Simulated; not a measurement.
An input:

```yaml
crystal:
  lattice:
    - [4.1801899539, 0.0, 0.0]
    - [-2.090094977, 3.6201506927, 0.0]
    - [0.0, 0.0, 2.378639816]
  atoms:
    - { symbol: Fe, position: [0.0, 0.0, 0.0], spin: 2.596 }
    - { symbol: Fe, position: [0.3333333333, 0.6666666667, 0.5], spin: 2.438 }
    - { symbol: Fe, position: [0.6666666667, 0.3333333333, 0.5], spin: 2.438 }
hamiltonian:
  xc: pbe
  pseudopotentials:
    kind: paw
    paw:
      Fe: "pseudopotentials/Fe.paw"
basis:
  ecutwfc: 420
  fft_grid_basis: typed
kpoints:
  mp_grid: { grid: [12, 12, 17], shift: [0, 0, 0] }
magnetization:
  spin_polarized: true
scf:
  occupations: { method: fermi_dirac, width: 0.05 }
```

and its output:

```
Engine: dft, x86_64-unknown-linux-gnu
Pseudopotentials: kind: paw
Pseudopotential: Fe, paw, valence charge 16, recommended cutoff 420 eV (normal) 
Functional definition: PBE
  parameter kappa = 0.804
  parameter beta = 0.06672455060314922
  exchange = pbe_x(kappa = kappa, mu = beta*pi^2/3)
  correlation = pbe_c(beta = beta)
Crystal: 3 atoms, lattice volume = 35.996 Å³
Basis set: ecut = 420 eV, 673 PW (Γ)
Bands: 34, of which v1, the nominal top of the filled ones, is band 24 counted from 1 (23 counted from 0)
Symmetry: 24 space group operations
Space group: P6/mmm (ITA 191), of the structure as read, at distance tolerance 3.3e-5 Å
Magnetic group: BNS 191.233 (UNI 1463), of the structure as read, at distance tolerance 3.3e-5 Å
k-points: 171 of 2448
Non-local potential: Fe, projectors of the file, l = 0: 3, l = 1: 2, l = 2: 3, l = 3: 1
PAW form: soft (Blöchl's): semilocal exchange-correlation on the pseudo side does not see the compensation charge
PAW one-centre angular grid: Fe, 590 points (default); XC on 64 Gauss nodes
Initial density: superposition of atomic densities (chi_scale 0.1, normalization cell)
Starting moments: Σ|m| = 7.472 μB on 3 of 3 sites
Initial wavefunctions: pseudopotential atomic-orbital guess
Functional: x = pbe(κ = 0.804, μ = 0.2195149727645171), c = pbe(β = 0.06672455060314922)
SCF iter   1: F=—  HF=-13440.315281 eV  |F-HF|=—  |Δ(HF+E_count)|=         —  Δρ=7.26e-2 (↑4.47e-2 ↓7.26e-2)  dr2=2.94e0  dr2_m=1.91e-1  M=6.926 μB ∫|m|=7.001 μB  β_m=0.30  ethr=3.10e-3  ⟨swp⟩=5.7  Hψ=39550  notcnv=0  defer=17
Mixer restart at iter 1: flushing history
SCF iter   2: F=—  HF=-13439.448565 eV  |F-HF|=—  |Δ(HF+E_count)|=   8.67e-1  Δρ=5.35e-2 (↑2.37e-2 ↓5.35e-2)  dr2=2.89e-1  dr2_m=4.74e-1  M=7.462 μB ∫|m|=7.579 μB  β_m=0.40  ethr=3.10e-3  ⟨swp⟩=2.4  Hψ=18713  notcnv=0  defer=895
SCF iter   3: F=—  HF=-13440.002111 eV  |F-HF|=—  |Δ(HF+E_count)|=   5.54e-1  Δρ=3.83e-2 (↑3.83e-2 ↓2.56e-2)  dr2=5.86e-2  dr2_m=3.20e-1  M=7.603 μB ∫|m|=7.777 μB  β_m=0.70  ethr=6.03e-4  ⟨swp⟩=2.0  Hψ=16405  notcnv=0  defer=895
SCF iter   4: F=—  HF=-13440.783183 eV  |F-HF|=—  |Δ(HF+E_count)|=   7.81e-1  Δρ=2.01e-2 (↑2.01e-2 ↓1.08e-2)  dr2=2.17e-1  dr2_m=3.46e-2  M=7.481 μB ∫|m|=7.736 μB  β_m=0.59  ethr=1.22e-4  ⟨swp⟩=3.0  Hψ=24859  notcnv=0  defer=896
SCF iter   5: F=—  HF=-13440.783627 eV  |F-HF|=—  |Δ(HF+E_count)|=   4.44e-4  Δρ=1.39e-2 (↑1.39e-2 ↓9.80e-3)  dr2=7.72e-2  dr2_m=2.91e-2  M=7.504 μB ∫|m|=7.754 μB  β_m=0.58  ethr=1.22e-4  ⟨swp⟩=3.0  Hψ=22884  notcnv=0  defer=904
SCF iter   6: F=—  HF=-13440.843949 eV  |F-HF|=—  |Δ(HF+E_count)|=   6.03e-2  Δρ=2.88e-3 (↑2.88e-3 ↓1.65e-3)  dr2=1.73e-3  dr2_m=1.34e-3  M=7.434 μB ∫|m|=7.720 μB  β_m=0.70  ethr=1.22e-4  ⟨swp⟩=2.3  Hψ=18706  notcnv=0  defer=912
SCF iter   7: F=—  HF=-13440.844383 eV  |F-HF|=—  |Δ(HF+E_count)|=   4.34e-4  Δρ=1.20e-3 (↑1.02e-3 ↓1.20e-3)  dr2=3.04e-4  dr2_m=2.48e-4  M=7.419 μB ∫|m|=7.707 μB  β_m=0.85  ethr=3.61e-6  ⟨swp⟩=2.1  Hψ=17420  notcnv=0  defer=912
SCF iter   8: F=—  HF=-13440.844416 eV  |F-HF|=—  |Δ(HF+E_count)|=   3.27e-5  Δρ=2.15e-4 (↑2.15e-4 ↓2.15e-4)  dr2=4.23e-5  dr2_m=6.54e-7  M=7.419 μB ∫|m|=7.711 μB  β_m=0.92  ethr=6.34e-7  ⟨swp⟩=2.1  Hψ=16095  notcnv=0  defer=912
SCF iter   9: F=—  HF=-13440.844410 eV  |F-HF|=—  |Δ(HF+E_count)|=   5.67e-6  Δρ=7.84e-5 (↑7.84e-5 ↓3.88e-5)  dr2=3.35e-6  dr2_m=1.77e-7  M=7.417 μB ∫|m|=7.709 μB  β_m=0.96  ethr=8.80e-8  ⟨swp⟩=1.8  Hψ=13832  notcnv=0  defer=912
SCF iter  10: F=—  HF=-13440.844410 eV  |F-HF|=—  |Δ(HF+E_count)|=   2.01e-7  Δρ=1.35e-5 (↑1.35e-5 ↓1.08e-5)  dr2=1.08e-7  dr2_m=1.39e-8  M=7.417 μB ∫|m|=7.709 μB  β_m=0.84  ethr=6.98e-9  ⟨swp⟩=2.1  Hψ=15483  notcnv=0  defer=912
SCF iter  11: F=—  HF=-13440.844410 eV  |F-HF|=—  |Δ(HF+E_count)|=   1.32e-8  Δρ=2.16e-6 (↑1.55e-6 ↓2.16e-6)  dr2=3.36e-9  dr2_m=2.59e-10  M=7.417 μB ∫|m|=7.708 μB  β_m=0.84  ethr=2.26e-10  ⟨swp⟩=2.1  Hψ=16551  notcnv=0  defer=912
SCF iter  12: F=-13440.844410 eV  HF=-13440.844410 eV  |F-HF|=1.54e-9  |Δ(HF+E_count)|=  8.39e-10  Δρ=1.30e-6 (↑7.93e-7 ↓1.30e-6)  dr2=1.68e-9  dr2_m=4.88e-11  M=7.417 μB ∫|m|=7.708 μB  ethr=7.00e-12  ⟨swp⟩=1.4  Hψ=29748  notcnv=0
SCF 1 converged in 12 iterations: F = -13440.844410 eV  dr2 = 1.68e-9
SCF converged after 12 iterations
Magnetization: 7.4166 μB (27.7083 up, 20.2917 down)
Absolute magnetization: 7.7085 μB (∫|ρ↑−ρ↓|, with the PAW one-centre terms)
Spin contamination: 0.1196 ħ² per cell (⟨S²⟩ above its minimum at these occupations)
Per-site moments (μB) at R_I (Å): [(2.589087563524035, 0.9811889241000001), (2.4294477122902682, 0.9811889241000001), (2.4294477122902682, 0.9811889241000001)]
Free energy (F): -13440.844410 eV
Harris-Foulkes:  -13440.844410 eV  (|F-HF|=1.54e-9)
Internal energy: -13440.818429 eV  (E = F + TS)
E sigma→0 (E₀):  -13440.831420 eV
Entropy (-TS):   -0.025981 eV (-8.660 meV/atom)
Fermi energy:    17.597729 eV
--- Per-component energies (eV) ---
  E_band       = -684.292064
  E_kinetic    = 1048.007418
  E_local      = -6426.795580  (includes V_loc(G=0)·N_el)
  E_nonlocal   = 661.187041
  E_hartree    = 2694.100986
  E_xc         = -351.883026
  E_vxc        = -452.993599  (∫ρ·V_xc dr)
  E_paw        = -4102.284353  (= ΣΔE_a)
  E_vpaw       = -901.904239  (= ΣTr[D̂ρ^β])
  E_aug_tail   = 0.003111  (compensation charges beyond the density's cutoff)
  E_ewald      = -6963.154027
  E_smearing   = -0.025981  (= −TS)
  E_closure    = -0.000000  (closes the sum)
  Σ components = -13440.844410   (vs F -13440.844410, Δ=0.00e0)
```

Launched by

```sh
dft run input.yaml --threads 1 --pin off --max-ram 3584MiB --backend cpu --events-out ev --progress --plain --runs-dir out
```

On 1 thread of Intel(R) Xeon(R) Platinum 8259CL CPU @ 2.50GHz (Skylake/Cascade Lake) (shared host) this took about 46 s of wall time and 46 s of CPU time.
